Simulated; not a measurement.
Trial structure of AlGa3Sb4, not yet relaxed:

```
Al Ga Sb
1.0
     5.76549    0.00000    0.00000
     0.00000    5.76549    0.00000
     0.00000    0.00000    5.76549
Al Ga Sb
1 3 4
Direct
  0.50000 0.50000 0.50000
  0.50000 0.00000 0.00000
  0.00000 0.50000 0.00000
  0.00000 0.00000 0.50000
  0.75000 0.75000 0.25000
  0.75000 0.25000 0.75000
  0.25000 0.75000 0.75000
  0.25000 0.25000 0.25000
```

These are results of an electronic-structure code, DFT PBE, scalar-relativistic, plane waves, PAW, not measurements. Settings: cutoff 420 eV, Γ-centred mesh 4×4×4 on the computed 8-atom cell, Gaussian smearing of 0.10 eV; no spin polarisation.

Energies over the elements count from the elements' standard structures at the same level, with no fitted energy shifts.

Question: How far from equilibrium is it?

Answer: The pressure is 17.6 GPa (it wants to expand), the largest force is 0.05 eV/Å, and the energy is +0.11 eV/atom against the elements. The shortest distance is 2.50 Å.

Question: Is it a good guess?

Answer: A rough one: relaxing gains about 0.27 eV/atom in 9 ionic steps and ends at −0.165 eV/atom on the finer mesh. The symmetry stays P-43m (No. 215). The volume per atom grows by 25.3 %, from 24.0 to 30.0 Å³. The shortest distance goes from 2.50 Å (Al–Sb and Ga–Sb) to 2.69 Å (Al–Sb and Ga–Sb). Conventional cell: a = 6.216 Å. Around Al lie 4 Sb at 2.69 Å; Ga has 4 Sb at 2.69 Å; Sb is surrounded by 3 Ga at 2.69 Å and 1 Al at 2.69 Å.

The last run used a 6×6×6 mesh for its 8-atom cell and Gaussian smearing of 0.01 eV. Spin–orbit coupling, which can matter for Sb, is left out. The relaxation can't lower the symmetry of the start, and the grade says only how near the guess is to its own end. A structure relaxed within its symmetry needn't be a true minimum.

Wall-clock times with 8 atoms in the input, where recorded: PBE single point, 6.7 s; PBE cell relaxation (2 runs), 33 to 64 s each. They ran on one thread of Intel Xeon 6975P-C (Granite Rapids). Launch command: `dft run input.yaml --threads 1 --pin off --max-ram 2560MiB --backend cpu --events-out ev --progress --plain --runs-dir out`. Each time covers all that its run computed. The hosts were shared, so the times are rough. The program was a development build.
